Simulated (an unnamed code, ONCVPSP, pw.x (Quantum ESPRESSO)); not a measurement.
## From atom to crystal: ONCV potential for arsenic (As)

arsenic, optimised norm-conserving Vanderbilt (ONCV), made with ONCVPSP 4.0.1 (PBE, scalar-relativistic). Core [Ar] 3d10, reference 4s1.5 4p3.5. Waves: 4s: rc 1.65 bohr, ncon 3, nbas 7, qcut 4.4 1/bohr, 2 projectors, debl 3.2 Ha; 4p: rc 1.85 bohr, ncon 4, nbas 8, qcut 4.7 1/bohr, 2 projectors, debl 1.8 Ha; d scattering state at 0.19 Ha: rc 1.95 bohr, ncon 3, nbas 8, qcut 4.6 1/bohr, 2 projectors, debl 2.2 Ha. Local part: polynomial inside 1.10 bohr (lpopt 5, dvloc0 0 Ha). Core correction: polynomial model core, fcfact 0.35.

Atomic tests: cutoffs needed: 9.1 Ha and 32 Ha (the cutoffs (Ha) at which the residual kinetic energy of the hardest occupied pseudo-wave falls to 1 and 0.1 mHa per electron) The cutoffs count occupied waves only; projector 2 of the d channel, the hardest unoccupied one, needs 86 Ha at the loose tolerance.; ghost test: no bound ghost flagged; GHOST(+) flagged for s at 62.6 eV, p at 157.8 eV; largest excitation error: -19 meV (all-electron minus pseudo) for 4s2 4p1, out of 4 test configurations.

Crystal test: diamond As in pw.x 7.5, no spin, 8³ k-points, Fermi–Dirac smearing 0.01 Ry, cutoffs 75/300 Ry. The reference is all-electron LAPW (unnamed code) with the same functional, mesh and smearing; V0 and B0 come from Birch–Murnaghan fits to the pressures at five volumes. Errors are pseudo minus all-electron; Δ is the rms difference of the E(V) curves that follow from these fits, minima aligned, over ±6 % about the mean V0. Mesh and smearing are coarse, so the numbers serve the comparison and aren't converged zero-temperature values; the lattice is a test structure that the element need not adopt.

All-electron: a0 = 6.120 Å (V0 = 28.65 Å³/atom), B0 = 46.1 GPa.

**Question.** How far does the potential miss the all-electron equation of state?

**Answer.** mean pressure error (GPa): -0.10; a0 (Å): 6.116; a0 error (%): -0.07; B0 error (%): +0.2; Δ (meV/atom): 0.6.

```tsv
V (Å³/atom)	P all-electron (GPa)	P pseudo (GPa)
27.211	2.62	2.50
27.927	1.24	1.13
28.643	0.02	-0.08
29.359	-1.07	-1.17
30.075	-2.04	-2.13
```

**Question.** At the middle volume, how do free energy and pressure move when the wave cutoff is lowered (ecutrho kept at four times it)?

**Answer.**

```json
{"cutoff (Ry)": "34", "shift of F (meV/atom)": "+10.9", "shift of P (GPa)": "-0.08"}
{"cutoff (Ry)": "45", "shift of F (meV/atom)": "+6.2", "shift of P (GPa)": "+0.01"}
{"cutoff (Ry)": "60", "shift of F (meV/atom)": "+1.9", "shift of P (GPa)": "-0.06"}
```

The run at the middle volume (29 k-points, 7 iterations) took about 25 s on one core of a shared host (AMD EPYC 7R43 64-Core Processor, 256 threads, 1004 GiB, load 98).
